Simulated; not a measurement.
Computed with DFT PBE, scalar-relativistic, plane waves, PAW. All cells share a 420 eV cutoff and Γ-centred k meshes spaced at most about 0.3 Å⁻¹ (about 0.25 or finer for metals, 2π included). No spin polarisation.

These are static total energies at zero pressure.

Two relaxed structures of Sc2Ga4S:

A.

Space group P-3m1 (No. 164). a = 4.118 Å, b = 4.118 Å, c = 9.446 Å, α = 90.00°, β = 90.00°, γ = 120.00°
```csv
atom,site,symmetry,x,y,z
Sc,2d,3m.,0.3333,0.6667,0.1396
Ga,2c,3m.,0.0000,0.0000,0.6340
Ga,2d,3m.,0.3333,0.6667,0.6973
S,1a,-3m.,0.0000,0.0000,0.0000
```

B.

Space group P4/mmm (No. 123). a = 3.847 Å, b = 3.847 Å, c = 9.023 Å, α = 90.00°, β = 90.00°, γ = 90.00°
| atom | site | symmetry | x | y | z |
| --- | --- | --- | --- | --- | --- |
| Sc | 1b | 4/mmm | 0.0000 | 0.0000 | 0.5000 |
| Sc | 1a | 4/mmm | 0.0000 | 0.0000 | 0.0000 |
| Ga | 4i | 2mm. | 0.0000 | 0.5000 | 0.7290 |
| S | 1c | 4/mmm | 0.5000 | 0.5000 | 0.0000 |

Task: Which would you expect to be lower, and how large is the difference?

Result: A is lower, by 175 meV/atom. A has space group P-3m1 (No. 164), 19.8 Å³/atom and no gap on its mesh; B has space group P4/mmm (No. 123), 19.1 Å³/atom and no gap. Counting Ga or Sc atoms around S (for each partner element, those within 1.25 times its shortest distance or 1.15 times the sum of covalent radii, where it is the nearest in units of that sum or under 1.3), A has S 6 and B has S 4. The lower one is the more open, so pressure narrows the difference. In A, around Sc lie 3 S at 2.72 Å, 3 Ga at 2.83 Å, 3 Ga at 3.20 Å and 3 Sc at 3.55 Å; Ga on its first site has 4 Ga at 2.45–2.53 Å and 3 Sc at 3.20 Å; around S lie 6 Sc at 2.72 Å; 1 more site not described. In B, Sc on its first site is surrounded by 8 Ga at 2.82 Å; Ga is surrounded by 4 Ga at 2.72 Å, 2 Sc at 2.82 Å, 2 S at 3.11 Å and 2 Sc at 3.11 Å; around S lie 4 Sc at 2.72 Å and 8 Ga at 3.11 Å; 1 more site not described. Both come from invented guesses.

Cells relaxed within their symmetry can be saddle points.
